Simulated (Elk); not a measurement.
**A metal with nuclear charge 40.56 (Zr–Nb)**

In a virtual crystal each site holds one averaged atom with a fractional nuclear charge, a model of a random alloy or of doping without local disorder.

Elk 11.2.3 (with local patches), all-electron APW+lo, LDA, scalar-relativistic bands, R·Kmax = 7.5, lmax = 8, energies extrapolated to zero smearing, Fermi–Dirac smearing of 0.082 eV, spheres of 2.57 bohr, meshes bcc 16×16×16, fcc 16×16×16, hcp 15×15×8; all structures at 17.99 Å³/atom, hcp at c/a = 1.62. For eight real non-magnetic metals such differences agreed with a second LAPW code within 2 meV/atom on the same meshes, but the meshes themselves leave up to 10 meV/atom. N(EF) comes from the interpolated density of states. The volume was set, not relaxed.

Question: Which structure is lowest at this volume?

Answer: bcc, 191 meV/atom below fcc:

```csv
structure,"E − E(bcc, no spin) (meV/atom)","N(EF), interpolated DOS (states/eV/atom)"
bcc,0.0,1.74
fcc,191.1,1.37
hcp,218.6,1.47
```

Cost: 3 timed runs behind this took 21 to 52 s of wall time each, on one thread of Arm Neoverse N1. Launch command: `OMP_NUM_THREADS=1 elk`. The hosts were shared with other jobs, which can slow a run.
